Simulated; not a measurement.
⁶⁹Ga quadrupolar fingerprints

Level of theory: DFT, r2SCAN, plane waves and PAW, scalar-relativistic, 500 eV cutoff. Q(⁶⁹Ga) = 171.0 mb, I = 3/2. The cells come from the COD, with the atoms relaxed (PBE, cell held). Forces reach 0.3 eV/Å in them. Spin–orbit coupling is left out.

(1) Rank the structures by their largest ⁶⁹Ga |C_Q|, smallest first.
A.
GaN
Space group P6_3mc (No. 186); a = 3.1800, c = 5.1660 Å, γ = 120.00°.

| site | Wyckoff | site symmetry | x | y | z |
| --- | --- | --- | --- | --- | --- |
| Ga | 2b | 3m. | 0.3333 | 0.6667 | 0.0039 |
| N | 2b | 3m. | 0.3333 | 0.6667 | 0.3811 |
B.
GaP
```cif
data_GaP
_symmetry_space_group_name_H-M 'F-43m'
_symmetry_Int_Tables_number 216
_cell_length_a 5.4505
_cell_length_b 5.4505
_cell_length_c 5.4505
_cell_angle_alpha 90.000
_cell_angle_beta 90.000
_cell_angle_gamma 90.000
loop_
_atom_site_label
_atom_site_type_symbol
_atom_site_symmetry_multiplicity
_atom_site_Wyckoff_symbol
_atom_site_fract_x
_atom_site_fract_y
_atom_site_fract_z
Ga Ga 4 a 0.0000 0.0000 0.0000
P P 4 d 0.2500 0.7500 0.2500
```
C.
Ga2S3
Space group Cc (No. 9); a = 11.1070, b = 6.3950, c = 7.0210 Å, β = 121.17°.

```csv
site,Wyckoff,site symmetry,x,y,z
Ga1,4a,1,0.5415,0.9028,0.1242
Ga3,4a,1,0.2001,0.9322,0.1158
S5,4a,1,0.4923,0.5843,0.9804
S7,4a,1,0.3385,0.9012,0.5026
S9,4a,1,0.6770,0.0818,0.0098
```

## Answers

(1) B (0 MHz), A (1.93 MHz), C (24.3 MHz).

Timing: 3 timed runs behind this (inputs of 2 to 10 atoms) took 12 to 63 s of wall time each, on 1 to 4 threads of Intel Xeon Platinum 8488C (Sapphire Rapids). Launch command of the longest: `dft run input.yaml --threads 4 --pin off --max-ram 8192MiB --backend cpu --events-out ev --progress --plain --runs-dir out`. The hosts were shared, so the times are rough. The program was a development build.
